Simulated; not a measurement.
## Guessed and relaxed cells of Cd₃O₂

This trial cell of Cd₃O₂ was written down by chemical analogy (Immm, No. 71). Its size is a guess.

start.xyz

```xyz
5
Lattice="-1.7200 2.4300 5.1500 1.7200 -2.4300 5.1500 1.7200 2.4300 -5.1500" Properties=species:S:1:pos:R:3 pbc="T T T"
Cd    0.0000    0.0000    3.4299
Cd    0.0000    0.0000    6.8701
Cd    0.0000    0.0000    0.0000
O     1.7200    0.0000    1.7201
O     0.0000    2.4300    3.4299
```

The calculation used DFT PBE, scalar-relativistic, plane waves, PAW. Cutoff 420 eV, Gaussian smearing, Γ-centred meshes. Cell and atoms relax first on a coarse mesh, the cell is then made exact in the group found at 0.06 to 0.08 Å, and last on a converged mesh; the steps can't lower the symmetry of their start. No spin polarisation.

end.xyz

```xyz
5
Lattice="-1.6426 2.5917 4.6942 1.6426 -2.5917 4.6942 1.6426 2.5917 -4.6942" Properties=species:S:1:pos:R:3 pbc="T T T"
Cd    0.0000    0.0000    3.2972
Cd    0.0000    0.0000    6.0912
Cd    0.0000    0.0000    0.0000
O     1.6426    0.0000    1.6326
O     0.0000    2.5917    3.0615
```

The symmetry stays Immm (No. 71). The volume per atom shrinks by 7.2 %, from 17.2 to 16.0 Å³. The shortest distance goes from 2.43 Å (Cd–O) to 2.32 Å (Cd–O).

```json
{"Volume per atom": "15.99 Å³", "Density": "7.67 g/cm³", "Formation energy": "−0.67 eV/atom", "Gap on the 12×12×12 mesh of the 5-atom cell": "0 eV (a metal)"}
```

Energies over the elements count from the elements' standard structures at the same level (O₂ as a molecule), with no fitted energy shifts.

The last run used Gaussian smearing of 0.10 eV. A structure relaxed within its symmetry needn't be a true minimum. Another cell of the same search, in R-3m, lies 101 meV/atom lower, so this cell isn't the stable form at this level.

Wall time of the runs with 5 atoms in the input, where recorded: PBE single point (2 runs), 31 s each; PBE cell relaxation (3 runs), 72 s to 5.7 min each. They ran on one thread of Arm Neoverse V2. Launch command: `dft run input.yaml --threads 1 --pin off --max-ram 2560MiB --backend cpu --events-out ev --progress --plain --runs-dir out`. Each time covers all that its run computed. The hosts were shared with other jobs. The program was a development build.
